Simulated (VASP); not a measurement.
Crystal: AlGaN2.

```
Al Ga N
1.0
     3.22104    0.00000    0.00000
     0.00000    5.58313    0.00000
     0.00000    0.00000    5.20478
Al Ga N
2 2 4
Direct
  0.00000 0.83333 0.50000
  0.00000 0.16667 0.00000
  0.50000 0.33333 0.50000
  0.50000 0.66667 0.00000
  0.00000 0.16667 0.38000
  0.50000 0.66667 0.38000
  0.00000 0.83333 0.88000
  0.50000 0.33333 0.88000
```

The cell was built by a generator and needn't be a form met in nature.

```yaml
Program: VASP 6.6.1
Task: relaxation of cell and atoms
Functional: PBE
Potentials_or_basis: VASP PAW PBE potentials, release 64 (Al, Ga_d, N)
Cutoff: 520 eV
k_mesh: 4 × 3 × 3
Occupations: gaussian, width 0.15 eV
Spin: no spin polarisation
```

At the start: pressure -7.2 GPa; volume 11.70 Å³/atom.

Problem. How do energy, volume and symmetry change on relaxing?

Solution. Over 4 steps the energy falls by 28.6 meV/atom and the volume is 11.20 Å³/atom (-4.3 %); space group Pmc2_1 (No. 26, to 0.05 Å).

The path:
| step | energy change (eV) | largest force (eV/Å) | pressure (GPa) | volume (Å³) |
| --- | --- | --- | --- | --- |
| 1 | 0.0000 | 1.1464 | -7.23 | 93.60 |
| 2 | -0.1660 | 0.2765 | 6.44 | 86.63 |
| 3 | -0.2042 | 0.4246 | 1.74 | 88.64 |
| 4 | -0.2285 | 0.0788 | -0.31 | 89.60 |

Final structure:
```
Al Ga N
1.0
     3.17679    0.00000    0.00000
     0.00000    5.49146    0.00000
     0.00000    0.00000    5.13630
Al Ga N
2 2 4
Cartesian
  0.0000 4.5804 2.5720
  0.0000 0.9111 0.0038
  1.5884 1.8255 2.5719
  1.5884 3.6659 0.0037
  0.0000 0.8706 1.9104
  1.5884 3.7070 1.9856
  0.0000 4.6209 4.4786
  1.5884 1.7844 4.5538
```

Caveat: the k mesh is coarse (spacing up to 0.49 Å⁻¹), so the values aren't converged.

Cost: the PBE cell relaxation behind this (8 atoms in its input) took 33 s on one MPI rank of Intel Xeon 6975P-C (Granite Rapids). Command: `mpirun -np 1 vasp_std > vasp.out`. The host was shared with other jobs, which can slow a run.
